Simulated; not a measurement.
# Structure relaxation of Te2P3

All numbers below come from DFT PBE, scalar-relativistic, plane waves, PAW.

The start is a random cell of Te2P3 with space group P31m (No. 157), drawn with lower limits on the distances.

Input of the last, converged step (default PAW datasets):

```yaml
crystal:
  lattice:
    - [5.5128582308, 0.0, 0.0]
    - [-2.7564291154, 4.7742752754, 0.0]
    - [0.0, 0.0, 4.6005555009]
  atoms:
    - { symbol: Te, position: [0.6666666667, 0.3333333333, 0.275327788] }
    - { symbol: Te, position: [0.3333333333, 0.6666666667, 0.275327788] }
    - { symbol: P, position: [0.7691030949, 0.0, 0.7886703635] }
    - { symbol: P, position: [0.2308969051, 0.2308969051, 0.7886703635] }
    - { symbol: P, position: [0.0, 0.7691030949, 0.7886703635] }
basis:
  ecutwfc: 420
kpoints:
  mp_grid: { grid: [12, 12, 8] }
hamiltonian:
  xc: pbe
scf:
  occupations: { method: gaussian, width: 0.1 }
output:
  forces: true
  stress: true
  eigenvalues: true
  write_density: true
  write_potential: true
  elf: true
  volumetric_format: npy
relax:
  adjacent_minimum: "off"
  f_tol: 0.01
  max_steps: 80
  cell: { stress_tol: 0.05 }
```

Launched as:

```bash
dft run input.yaml --threads 1 --pin off --max-ram 2560MiB --backend cpu --events-out ev --progress --plain --runs-dir out
```

Time: 5 min on 1 thread of AMD EPYC 7R43 64-Core Processor (Zen 3), with other jobs on the host, peak memory 0.67 GiB.

The program printed at the end:

```
SCF converged after 6 iterations
Free energy (F): -16225.028245 eV
Harris-Foulkes:  -16225.028245 eV  (|F-HF|=1.82e-12)
Internal energy: -16225.012725 eV  (E = F + TS)
E sigma→0 (E₀):  -16225.020485 eV
Entropy (-TS):   -0.015520 eV (-3.104 meV/atom)
Fermi energy:    8.586803 eV
--- Per-component energies (eV) ---
  E_band       = -502.328706
  E_kinetic    = 565.950382
  E_local      = -2928.958622  (includes V_loc(G=0)·N_el)
  E_nonlocal   = -519.375668
  E_hartree    = 1773.747462
  E_xc         = -429.917330
  E_vxc        = -386.473613  (∫ρ·V_xc dr)
  E_paw        = -11031.633486  (= ΣΔE_a)
  E_vpaw       = -780.965707  (= ΣTr[D̂ρ^β])
  E_aug_tail   = -0.000341  (compensation charges beyond the density's cutoff)
  E_ewald      = -3654.825122
  E_smearing   = -0.015520  (= −TS)
  E_closure    =  0.000000  (closes the sum)
  Σ components = -16225.028245   (vs F -16225.028245, Δ=0.00e0)
--- Forces (eV/Å), atoms counted from 1 ---
  atom   1  Te     0.00000000     0.00000000     0.00129149
  atom   2  Te     0.00000000     0.00000000     0.00129149
  atom   3  P     -0.00985769     0.00000000    -0.00086118
  atom   4  P      0.00492884     0.00853701    -0.00086118
  atom   5  P      0.00492884    -0.00853701    -0.00086118
  max |Σ_I F_I| component: 5.63e-7 eV/Å
--- Stress (GPa, compression-positive) ---
        0.037334       0.000000       0.000000
        0.000000       0.037334       0.000000
        0.000000       0.000000       0.017297
  P = ⅓ Tr σ = 0.0307 GPa (0.307 kbar)
--- Relaxed structure (4 steps of the walk, 4 accepted, 1 SCFs on fresh bases) ---
  F+E_penalty+E_count = -16225.02824493 eV   max|allowed force component| = 9.858e-3 eV/Å   (the final SCF, on the basis selected at the relaxed cell)
  cell:  # Å, volume = 120.1247 Å³
    - [5.528882, 0.000000, 0.000000]
    - [-2.764441, 4.788153, 0.000000]
    - [0.000000, 0.000000, 4.537609]
  atoms:
    - { symbol: Te, position: [0.666667, 0.333333, 0.282852] }
    - { symbol: Te, position: [0.333333, 0.666667, 0.282852] }
    - { symbol: P, position: [0.769709, 0.000000, 0.783654] }
    - { symbol: P, position: [0.230291, 0.230291, 0.783654] }
    - { symbol: P, position: [0.000000, 0.769709, 0.783654] }
```

Total energies depend on the potentials used, so only differences within one code and one set of settings carry meaning.

The result has space group P-62m (No. 189). Te is coordinated by 6 P at 3.15 Å and 3 Te at 3.19 Å; around P lie 2 P at 2.21 Å.

Against the elements it lies at 0.38 eV/atom. The zero of energy is the elements' standard structures at the same level; no fitted shifts are applied.

The k mesh leaves about 4 meV/atom of noise in metals. Spin–orbit coupling is left out.

A structure relaxed within its symmetry needn't be a true minimum.